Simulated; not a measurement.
An input:

```yaml
crystal:
  lattice:
    - [-1.9971932582, 1.6460008928, 1.470058241]
    - [1.6460008928, -1.9971932582, 1.470058241]
    - [3.7286479219, 3.7286479219, -2.1132677014]
  atoms:
    - { symbol: Li, position: [0.9570948851, 0.0429051149, 0.0] }
    - { symbol: Li, position: [0.7929051149, 0.2070948851, 0.5] }
hamiltonian:
  xc: revpbe
  pseudopotentials:
    kind: paw
    paw:
      Li: "pseudopotentials/Li.paw"
basis:
  ecutwfc: 420
  fft_grid_basis: typed
kpoints:
  mp_grid: { grid: [15, 15, 7], shift: [0, 0, 0] }
magnetization:
  spin_polarized: false
scf:
  occupations: { method: fermi_dirac, width: 0.1 }
  lower_state_search: "off"
output:
  stress: true
```

Output

```
Engine: dft, x86_64-unknown-linux-gnu
Pseudopotentials: kind: paw
Pseudopotential: Li, paw, valence charge 3, recommended cutoff 420 eV (normal) 
Functional definition: revPBE
  parameter kappa = 1.245
  parameter beta = 0.06672455060314922
  exchange = pbe_x(kappa = kappa, mu = beta*pi^2/3)
  correlation = pbe_c(beta = beta)
Crystal: 2 atoms, lattice volume = 37.235 Å³
Basis set: ecut = 420 eV, 709 PW (Γ)
Bands: 7, of which v1, the nominal top of the filled ones, is band 3 counted from 1 (2 counted from 0)
Symmetry: 4 space group operations
Space group: C2/c (ITA 15), of the structure as read, at distance tolerance 3.3e-5 Å
k-points: 424 of 1575
Non-local potential: Li, projectors of the file, l = 0: 3, l = 1: 2, l = 2: 1
PAW form: soft (Blöchl's): semilocal exchange-correlation on the pseudo side does not see the compensation charge
PAW one-centre angular grid: Li, 110 points (default); XC on 64 Gauss nodes
Initial density: superposition of atomic densities (neutral atoms: chi_scale 0, normalization atom), corrected by the library's trained network
Initial wavefunctions: pseudopotential atomic-orbital guess
Functional: x = revpbe(κ = 1.245, μ = 0.2195149727645171), c = pbe(β = 0.06672455060314922)
SCF iter   1: F=—  HF=-410.506379 eV  |F-HF|=—  |Δ(HF+E_count)|=         —  Δρ=1.28e-3  dr2=2.18e-4  ethr=1.77e-3  ⟨swp⟩=4.0  Hψ=20260  notcnv=0
SCF iter   2: F=—  HF=-410.505968 eV  |F-HF|=—  |Δ(HF+E_count)|=   4.11e-4  Δρ=6.33e-4  dr2=7.11e-5  ethr=3.63e-6  ⟨swp⟩=2.1  Hψ=7559  notcnv=0
SCF iter   3: F=—  HF=-410.505925 eV  |F-HF|=—  |Δ(HF+E_count)|=   4.32e-5  Δρ=8.85e-5  dr2=2.93e-6  ethr=1.19e-6  ⟨swp⟩=2.3  Hψ=4055  notcnv=0
iter 4 did not close the SCF: its close was put off for the readings that it lacked (scf_convergence_deferred on its scf_iter line)
SCF iter   4: F=-410.505926 eV  HF=-410.505926 eV  |F-HF|=1.33e-10  |Δ(HF+E_count)|=   1.82e-6  Δρ=1.45e-6  dr2=6.42e-10  ethr=4.89e-8  ⟨swp⟩=1.5  Hψ=3291  notcnv=0
iter 5 did not close the SCF: its close was put off for the readings that it lacked (scf_convergence_deferred on its scf_iter line)
SCF iter   5: F=-410.505926 eV  HF=-410.505926 eV  |F-HF|=2.32e-11  |Δ(HF+E_count)|=  6.65e-10  Δρ=2.84e-7  dr2=2.63e-11  ethr=1.07e-11  ⟨swp⟩=2.5  Hψ=4382  notcnv=0
SCF iter   6: F=-410.505926 eV  HF=-410.505926 eV  |F-HF|=1.14e-13  |Δ(HF+E_count)|=  2.54e-11  Δρ=8.14e-9  dr2=2.22e-14  ethr=1.00e-12  ⟨swp⟩=1.0  Hψ=7587  notcnv=0
SCF 1 converged in 6 iterations: F = -410.505926 eV  dr2 = 2.22e-14
SCF converged after 6 iterations
Free energy (F): -410.505926 eV
Harris-Foulkes:  -410.505926 eV  (|F-HF|=1.14e-13)
Internal energy: -410.473663 eV  (E = F + TS)
E sigma→0 (E₀):  -410.489795 eV
Entropy (-TS):   -0.032264 eV (-16.132 meV/atom)
Fermi energy:    1.370859 eV
--- Per-component energies (eV) ---
  E_band       = -180.522981
  E_kinetic    = 43.043090
  E_local      = -259.216370  (includes V_loc(G=0)·N_el)
  E_nonlocal   = -66.472399
  E_hartree    = 76.880778
  E_xc         = -20.551306
  E_vxc        = -26.310307  (∫ρ·V_xc dr)
  E_paw        = -42.934021  (= ΣΔE_a)
  E_vpaw       = -25.328564  (= ΣTr[D̂ρ^β])
  E_aug_tail   = 0.000013  (compensation charges beyond the density's cutoff)
  E_ewald      = -141.223448
  E_smearing   = -0.032264  (= −TS)
  E_closure    = -0.000000  (closes the sum)
  Σ components = -410.505926   (vs F -410.505926, Δ=0.00e0)
--- Stress (GPa, compression-positive) ---
        2.071122       0.110771       0.002760
        0.110771       2.071122       0.002760
        0.002760       0.002760       1.960665
  P = ⅓ Tr σ = 2.0343 GPa (20.343 kbar)
```

Launched by

```sh
dft run input.yaml --threads 2 --pin off --max-ram 5120MiB --backend cpu --events-out ev --progress --plain --runs-dir out
```

On 2 threads of Intel(R) Xeon(R) 6975P-C (Granite Rapids) (shared host) this took about 1.9 s of wall time and 3.5 s of CPU time.
